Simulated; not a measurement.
Theory: DFT PBE, scalar-relativistic, plane waves, PAW. Cutoff 420 eV, Γ-centred meshes of about 0.25 Å⁻¹ or finer for metals and 0.3 Å⁻¹ for insulators (2π included), Gaussian smearing. No spin polarisation.

All energies are static (0 K, no zero-point motion).

Two relaxed structures of CaHCl:

1. Space group I4/mmm (No. 139), tetragonal, a = 3.645 Å, c = 17.361 Å. Ca has 4 H at 2.38 Å and 4 Cl at 2.84 Å; around H lie 4 Ca at 2.38 Å and 4 H at 2.58 Å; around Cl lie 4 Ca at 2.84 Å.

2. Space group C2/m (No. 12), monoclinic, a = 9.636 Å, b = 3.938 Å, c = 6.868 Å, β = 106.7°. Ca is surrounded by 3 H at 2.23–2.24 Å and 4 Cl at 2.87–2.90 Å; around H lie 3 Ca at 2.23–2.24 Å, 2 H at 2.62 Å and 1 Cl at 3.03 Å; Cl has 4 Ca at 2.87–2.90 Å and 1 H at 3.03 Å.

Question: Which form is favoured at zero pressure, and by what margin per atom?

Answer: Cell 2 is lower, by 49 meV/atom. Cell 1 has space group I4/mmm (No. 139), 19.2 Å³/atom and a gap of 2.76 eV on its mesh; cell 2 has space group C2/m (No. 12), 20.8 Å³/atom and a gap of 4.13 eV. Counting Cl or H atoms around Ca (for each partner element, those within 1.25 times its shortest distance or 1.15 times the sum of covalent radii, where it is the nearest in units of that sum or under 1.3), cell 1 has Ca 8 and cell 2 has Ca 7. Both come from trial cells of a structure search, whose lowest cell (P4/nmm, 17.8 Å³/atom) lies 61 meV/atom below the lower of the two. The part of the Crystallography Open Database at hand lists CaHCl in space group No. 129, which no cell shown has.

No dispersion correction is applied, so the spacing and binding between layers, chains or molecules are poorly described (I4/mmm), and this can change margins and order among such cells. Kohn–Sham gaps at this level usually fall short of measured ones. With hydrogen, zero-point motion can shift such differences by 10 meV/atom or more. With atoms moved at random, cell 2 came back. Cell 1 had no clear such test and can be a saddle point. Some types were kept out of the candidates beforehand, so the set may lack a known form.

Run times: 3 of the runs behind this (PBE cell relaxation; inputs of 6 atoms) took 21 to 80 s of wall time each, on one thread of Arm Neoverse V2. Launch command: `dft run input.yaml --threads 1 --pin off --max-ram 2560MiB --backend cpu --events-out ev --progress --plain --runs-dir out`. The hosts were shared, so the times are rough. The program was a development build.
